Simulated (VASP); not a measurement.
Runs of VASP 6.6.1 on SrTe. The structure is hexagonal, space group P6_3/mmc (No. 194). The conventional cell has a = 5.677 Å, b = 5.677 Å, c = 6.642 Å, α = 90.00°, β = 90.00°, γ = 120.00°. Sr (site symmetry -6m2) is surrounded by 5 Te at 3.28 to 3.32 Å. Te (site symmetry -6m2) has 5 Sr at 3.28 to 3.32 Å as nearest neighbours. The cell was built by a generator and needn't be a form met in nature.

| level | k mesh | exchange at q = 0 | grid for exact exchange (PRECFOCK) | screening parameter | share of exact exchange | mesh quality | gap on the mesh (eV) | pressure (GPa) |
| --- | --- | --- | --- | --- | --- | --- | --- | --- |
| PBE | 6 × 6 × 4 | - | - | - | - | not flagged | 2.13 | 0.3 |
| PBE | 4 × 4 × 4 | - | - | - | - | not flagged | 2.27 | 0.3 |
| HSE06 | 3 × 3 × 2 | truncated | Normal | 0.2079 1/A | - | coarse | 2.91 | (b) |
| PBE-based screened hybrid | 3 × 3 × 2 | truncated | Normal | 0.3 | 0.75 | coarse | 3.90 | (a) |

Alike in all rows: task single point; potentials or basis VASP PAW PBE potentials, release 64 (Sr_sv, Te); no spin polarisation; cell as given; cutoff (eV) 520; smearing gaussian 0.01 eV.

Problem. Estimate the missing entries.

Solution. (a) -0.7; (b) 0.0.

Caveats: some runs use coarse meshes; spin-orbit coupling is left out, which moves the levels of the heavy elements; the PAW data sets were made with another functional, which shifts forces and pressure a little (some runs); an odd mesh through Γ misses points on the zone boundary, where band edges often lie (some runs).

A k mesh can miss the band edges, and the runs leave out spin-orbit coupling on Sr, Te.

Timing: 4 timed runs behind this (inputs of 4 atoms) needed 74 s to 20 min of wall time each, on one MPI rank of Intel Xeon Platinum 8375C (Ice Lake). Among them: PBE single point (2 runs), 74 s to 1.8 min each; HSE06 single point, 20 min. Launch command: `mpirun -np 1 vasp_std > vasp.out`. This isn't a like-for-like benchmark. The hosts were shared, so the times are rough.
